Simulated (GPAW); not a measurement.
## N K ELNES/XANES of GaN (P6_3mc) from DFT

Aim: the dependence of the N K near-edge features of GaN (P6_3mc) on volume.

Main program and level: GPAW 26.7.0; X-ray absorption from dipole matrix elements to empty bands, plane-wave PAW revPBE.

The database entry behind the starting cell differs from later determinations by our own check (about 0.3 % short, ideal inner coordinate), so it need not match the best structure at ambient conditions.

## Step 1: Starting point

Symmetry: P6_3mc, No. 186, hexagonal system. Conventional cell: a = 3.180 Å, b = 3.180 Å, c = 5.166 Å, α = 90.00°, β = 90.00°, γ = 120.00°. Ga has 4 N at 1.94 to 1.95 Å nearest. Nearest to N lie 4 Ga at 1.94 to 1.95 Å. Farther neighbours and most contacts between anions are not listed.

## Step 2: The field without a hole

The ground state comes first: it tells whether the system has a gap, which decides how the excited electron is treated.

The input, scf.py:

```python
import numpy as np
from ase import Atoms
from ase.parallel import parprint, paropen
from gpaw import GPAW, PW, FermiDirac, Mixer, MixerDif, setup_paths
from gpaw.test import gen
setup_paths.insert(0, '.')
gen('N', name='nch1s', xcname='revPBE', corehole=(1, 0, 0), write_xml=True)
from gpaw.mpi import world
world.barrier()

atoms = Atoms('Ga2N2',
    cell=[[3.18, 0, 0],
     [-1.59, 2.75396078, 0],
     [0, 0, 5.166]],
    scaled_positions=[[0.66666667, 0.33333333, 0.5],
     [0.33333333, 0.66666667, 0],
     [0.66666667, 0.33333333, 0.875],
     [0.33333333, 0.66666667, 0.375]],
    pbc=True)
atoms.calc = calc = GPAW(legacy_gpaw=True, mode=PW(500, force_complex_dtype=True), xc='revPBE', setups={2: 'nch1s'},
    kpts={'size': (9, 9, 5), 'gamma': True}, occupations=FermiDirac(0.05),
    charge=0, mixer=Mixer(0.1, 5, 50), maxiter=150,
    convergence={'density': 0.0001, 'eigenstates': 1e-6}, txt='scf.txt')
energy = atoms.get_potential_energy() + calc.get_reference_energy()
ef = calc.get_fermi_level()
out = dict(energy=energy, fermi=ef, forces=atoms.get_forces().tolist())
parprint(f'all-electron energy {energy:.4f} eV, Fermi level {ef:.4f} eV')
ev = np.array([[calc.get_eigenvalues(k, s) for k in range(len(calc.get_ibz_k_points()))] for s in range(calc.get_number_of_spins())])
out['homo'], out['lumo'], out['counts'] = ev[ev < ef].max(), ev[ev > ef].min(), sorted(set((ev < ef).sum((0, 2)).tolist()))
out['filled'] = (ev[:, 0] < ef).sum(1).tolist()
import json
with paropen('out.json', 'w') as f:
    json.dump(out, f)
```

Launch:

```bash
OMP_NUM_THREADS=1 mpirun -n 4 gpaw python scf.py
```

Numbers of over 12 decimals in the logs are rounded to 6 here.

The program printed:

```text
Input parameters:
  convergence: {density: 0.0001,
                eigenstates: 1e-06}
  kpts: {gamma: True,
         size: (9, 9, 5)}
  maxiter: 150
  mixer: {backend: pulay,
          beta: 0.1,
          method: separate,
          nmaxold: 5,
          weight: 50}
  mode: {ecut: 500.0,
         force_complex_dtype: True,
         name: pw}
  occupations: {fixmagmom: False,
                name: fermi-dirac,
                width: 0.05}
  setups: {2: nch1s}
  xc: revPBE

Initialize ...

[... PAW data sets ...]

Reference energy: -108744.248040  # eV

Spin-paired calculation

[... convergence settings ...]
Symmetries present (total): 2
  [... symmetry matrices ...]

405 k-points: 9 x 9 x 5 Monkhorst-Pack grid
115 k-points in the irreducible part of the Brillouin zone
       k-points in crystal coordinates                weights
   0:     0.00000000    0.00000000    0.00000000          1/405
   1:     0.00000000    0.00000000    0.20000000          2/405
   2:     0.00000000    0.00000000    0.40000000          2/405
   3:     0.00000000    0.11111111   -0.40000000          2/405
   4:     0.00000000    0.11111111   -0.20000000          2/405
   5:     0.00000000    0.11111111    0.00000000          2/405
   6:     0.00000000    0.11111111    0.20000000          2/405
   7:     0.00000000    0.11111111    0.40000000          2/405
   8:     0.00000000    0.22222222   -0.40000000          2/405
   9:     0.00000000    0.22222222   -0.20000000          2/405
          ...
 114:     0.44444444    0.44444444    0.40000000          4/405

Wave functions: Plane wave expansion
  Cutoff energy: 500.000 eV
  Number of coefficients (min, max): 1129, 1165
  Pulay-stress correction: 0.000000 eV/Ang^3 (de/decut=0.000000)
  Using FFTW library
  Wavefunction extrapolation:
    Improved wavefunction reuse through dual PAW basis

Occupation numbers: Fermi-Dirac:
  width: 0.0500  # eV

Eigensolver
   Davidson(niter=2)

Densities:
  Coarse grid: 18*18*27 grid
  Fine grid: 36*36*54 grid
  Total Charge: 0.000000

Density mixing:
  Method: separate
  Backend: pulay
  Linear mixing parameter: 0.1
  old densities: 5
  Width of damping distribution: 1.1
  Damping of long wavelength oscillations: 50

[... Hamiltonian set-up ...]
Number of atoms: 4
Number of atomic orbitals: 16
Number of bands in calculation: 14
Number of valence electrons: 16
Bands to converge: occupied

... initialized

Initializing position-dependent things.

Density initialized from atomic densities
Creating initial wave functions:
  14 bands from LCAO basis set

           N

           Ga
        N

        Ga

Atomic positions and initial magnetic moments

Positions:
   0 Ga     1.590000    0.917987    2.583000    ( 0.0000,  0.0000,  0.0000)
   1 Ga    -0.000000    1.835974    0.000000    ( 0.0000,  0.0000,  0.0000)
   2 N      1.590000    0.917987    4.520250    ( 0.0000,  0.0000,  0.0000)
   3 N     -0.000000    1.835974    1.937250    ( 0.0000,  0.0000,  0.0000)

Unit cell:
           periodic     x           y           z      points  spacing
  1. axis:    yes    3.180000    0.000000    0.000000    18     0.1530
  2. axis:    yes   -1.590000    2.753961    0.000000    18     0.1530
  3. axis:    yes    0.000000    0.000000    5.166000    27     0.1913

  Lengths:   3.180000   3.180000   5.166000
  Angles:   90.000000  90.000000 120.000000

Effective grid spacing dv^(1/3) = 0.1729

iter:   1   -24.795128
iter:   2   -23.197871   -1.41  -0.56
iter:   3   -21.533714   -0.46  -0.67
iter:   4   -21.585421   -1.43  -1.14
iter:   5   -21.547362   -2.08  -1.49
iter:   6   -21.546960   -3.85  -2.51
iter:   7   -21.547338c  -4.52  -2.55
iter:   8   -21.546539c  -3.43  -2.43
iter:   9   -21.546539c  -4.87  -2.97
iter:  10   -21.546518c  -6.17c -2.94
iter:  11   -21.546425c  -4.85  -2.93
iter:  12   -21.546446c  -6.31c -3.42
iter:  13   -21.546454c  -4.55  -3.22
iter:  14   -21.546427c  -4.93  -3.27
iter:  15   -21.546419c  -6.29c -3.51
iter:  16   -21.546419c  -6.63c -4.11c

Converged after 16 iterations.

Dipole moment: (-0.000043, 0.000025, 1.369084) |e|*Ang

Energy contributions relative to reference atoms: (reference = -108744.248040)

Kinetic:        +65.863688
Potential:      -55.830915
External:        +0.000000
XC:             -31.580677
Entropy (-ST):   -0.000000
Local:           +0.001484
SIC:             +0.000000
--------------------------
Free energy:    -21.546419
Extrapolated:   -21.546419

Showing only first 2 kpts
 Kpt  Band  Eigenvalues  Occupancy
  0     6      6.73037    2.00000
  0     7      6.73041    2.00000
  0     8      8.69515    0.00000
  0     9     11.08685    0.00000

  1     6      6.60100    2.00000
  1     7      6.60104    2.00000
  1     8      9.60493    0.00000
  1     9     11.16125    0.00000

Fermi level: 7.80003

Gap: 1.965 eV
Transition (v -> c):
  (s=0, k=0, n=7, [0.00, 0.00, 0.00]) -> (s=0, k=0, n=8, [0.00, 0.00, 0.00])
No difference between direct/indirect transitions

Forces in eV/Ang:
  0 Ga    0.00000   -0.00002   -0.18921
  1 Ga    0.00000    0.00002   -0.18840
  2 N     0.00000   -0.00002    0.21229
  3 N     0.00000    0.00002    0.16232
Scalar-relativistic atomic revPBE calculation for N (Nitrogen, Z=7)
Core hole in 1s state (1s occupation: 2.0)
300 radial gridpoints.
|------------------------------------------------|
|------------------------------------------------|
[... the atom generator's iteration count ...]

Energy contributions:
-------------------------
Kinetic:      +54.393663
XC:            -6.623569
Potential:   -102.275984
-------------------------
Total:        -54.505890

state      eigenvalue         ekin         rmax
-----------------------------------------------
1s^2.0 :   -14.147846    22.099152        0.148
2s^2.0 :    -0.684237     2.373080        1.014
2p^3.0 :    -0.258521     1.816400        0.978
-----------------------------------------------
(units: Bohr and Hartree)

Generating PAW setup
Kinetic energy of the core from tauc = 44.225605
Cutoffs:
rc(s)=1.140
rc(p)=1.000
rc(d)=1.090
rc(vbar)=1.120
rc(comp)=1.090
rc(nct)=1.140

Kinetic energy of the core states: 44.198304
Charge: 0.0
Core electrons: 2.0
Valence electrons: 5.0
Pseudo-core charge: 0.012363
Shape function alpha=8.417
Pseudo-electron charge 5.022049
state    eigenvalue         norm
--------------------------------
2s(2) :    -0.684237     1.073730
*s    :     0.315763
2p(3) :    -0.258521     0.954075
*p    :     0.741479
*d    :     0.000000
--------------------------------

Diagonalizing with gridspacing h=0.050

state   all-electron     PAW
-------------------------------
2s:      -0.684237    -0.685307
2p:      -0.258521    -0.260598
*d:                    0.046022
*f:                    0.074724
-------------------------------
all-electron energy -108765.7945 eV, Fermi level 7.8000 eV
```

Wall time 13 s (4 MPI ranks of Arm Neoverse V2, shared host); peak memory 0.18 GiB.

The mesh shows a gap of 1.96 eV, so the hole is first treated in a charged cell, without the excited electron.

## Step 3: Reference energy of the supercell

The photon energy needs a difference of total energies, so the cell and mesh of the coming hole run are first run without a hole.

Edit scf.py of step 2 so:

```diff
@@ -10,13 +10,21 @@
 
-atoms = Atoms('Ga2N2',
-    cell=[[3.18, 0, 0],
-     [-1.59, 2.75396078, 0],
-     [0, 0, 5.166]],
-    scaled_positions=[[0.66666667, 0.33333333, 0.5],
+atoms = Atoms('Ga6N6',
+    cell=[[0, -5.50792157, 0],
+     [4.77, -2.75396078, 0],
+     [-1.59, 2.75396078, 5.166]],
+    scaled_positions=[[0.83333333, 0.5, 0.5],
+     [0.16666667, 0.83333333, 0.5],
+     [0.5, 0.16666667, 0.5],
+     [0.66666667, 0, 0],
+     [0, 0.33333333, 0],
      [0.33333333, 0.66666667, 0],
-     [0.66666667, 0.33333333, 0.875],
-     [0.33333333, 0.66666667, 0.375]],
+     [0.95833333, 0.625, 0.875],
+     [0.29166667, 0.95833333, 0.875],
+     [0.625, 0.29166667, 0.875],
+     [0.79166667, 0.125, 0.375],
+     [0.125, 0.45833333, 0.375],
+     [0.45833333, 0.79166667, 0.375]],
     pbc=True)
-atoms.calc = calc = GPAW(legacy_gpaw=True, mode=PW(500, force_complex_dtype=True), xc='revPBE', setups={2: 'nch1s'},
-    kpts={'size': (9, 9, 5), 'gamma': True}, occupations=FermiDirac(0.05),
+atoms.calc = calc = GPAW(legacy_gpaw=True, mode=PW(500, force_complex_dtype=True), xc='revPBE', setups={6: 'nch1s'},
+    kpts={'size': (4, 4, 4), 'gamma': True}, occupations=FermiDirac(0.02),
     charge=0, mixer=Mixer(0.1, 5, 50), maxiter=150,
```

The program printed:

```text
Input parameters:
  convergence: {density: 0.0001,
                eigenstates: 1e-06}
  kpts: {gamma: True,
         size: (4, 4, 4)}
  maxiter: 150
  mixer: {backend: pulay,
          beta: 0.1,
          method: separate,
          nmaxold: 5,
          weight: 50}
  mode: {ecut: 500.0,
         force_complex_dtype: True,
         name: pw}
  occupations: {fixmagmom: False,
                name: fermi-dirac,
[...]
2s(2) :    -0.684237     1.073730
*s    :     0.315763
2p(3) :    -0.258521     0.954075
*p    :     0.741479
*d    :     0.000000
--------------------------------

Diagonalizing with gridspacing h=0.050

state   all-electron     PAW
-------------------------------
2s:      -0.684237    -0.685307
2p:      -0.258521    -0.260598
*d:                    0.046022
*f:                    0.074724
-------------------------------
all-electron energy -326297.3739 eV, Fermi level 7.4876 eV
[key lines of the parts left out:]
Converged after 17 iterations.
Dipole moment: (3.074584, -5.325351, 4.104923) |e|*Ang
Free energy:    -64.630013
Fermi level: 7.48762
```

Wall time 28 s (4 MPI ranks); peak memory 0.26 GiB; 1.8 min of CPU time.

Reference energy: -326297.374 eV with the cores included.

(Part 1 of 4 ends here.)

[Banner, clock and machine lines of the logs are left out without a mark of their own.]

[Logs are printed without paths, hosts, clocks, repeated set-up lines and the standing remarks that a program may print on its own settings, such as how far it seeks lower states.]

[Hosts, paths, dates, database ids (printed as entryN), source tags and the programs' standing remarks are cut or masked in the printed files.]

[Lists of maxima count a maximum above −3 eV only where it reaches 4 % of the highest in the window and stands out from its surroundings by 2 % of it (1.5 % where it reaches 55 %); shoulders and weaker maxima are passed over, and of the rest the first, up to two pre-edge ones and the few strongest are named.]
